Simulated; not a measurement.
A crystal relaxed with r2SCAN has space group P-43m (No. 215) and a = 6.002 Å.

```json
{"atom": "Xx", "site": "1a", "x": "0.0000", "y": "0.0000", "z": "0.0000"}
{"atom": "Te", "site": "4e", "x": "0.2393", "y": "0.2393", "z": "0.2393"}
{"atom": "Zn", "site": "3c", "x": "0.5000", "y": "0.5000", "z": "0.0000"}
```

r2SCAN gives an indirect gap of 2.29 eV, from Γ to R; the least direct gap is 2.30 eV at Γ. Least and direct gap differ so little that the kind isn't settled. The lowest empty level at Γ lies only 19 meV higher, so the place of the conduction bottom isn't settled. HSE06 gives a direct gap of 2.72 eV at Γ. The lowest empty level at R lies only 27 meV higher, so the place of the conduction bottom isn't settled. With PBE the gap is 1.73 eV and direct, at Γ. Meshes: r2SCAN 4×4×4, HSE06 4×4×4, PBE 4×4×4. r2SCAN's ε∞ is 7.6 in all directions.

Task: Which element is Xx?
A. Ca
B. Mg
C. Be
D. Ba

Result: C. Xx is Be: BeZn₃Te₄ as one 8-atom ordering (P-43m) on the zincblende lattice. Around Be lie 4 Te at 2.49 Å; around Te lie 1 Be at 2.49 Å and 3 Zn at 2.64 Å; around Zn lie 4 Te at 2.64 Å.

Values at 0 K without nuclear motion; spin polarisation is off, and the phase may be a hypothetical one.

Spin-orbit coupling is left out, which matters wherever the heavy atoms make up the band edges.

The meshes of the hybrids are coarse, so their gaps aren't converged to the digits shown.

For a response run the program warns that the ground state's bands aren't all converged, so ε∞ carries an extra error.

Run times: 7 timed runs behind this (inputs of 8 atoms) took 12 to 96 s of wall time each (median 40 s), on 2 threads of AMD EPYC 7R13 (Zen 3), plus one NVIDIA H100 GPU for 3 of the runs. Among them: r2SCAN single point, 12 s on 2 threads; HSE06 single point, 84 s on one NVIDIA H100 GPU, with 2 threads. The times give a sense of scale, and aren't a controlled comparison. The hosts were shared, so the times are rough. The program was a development build.
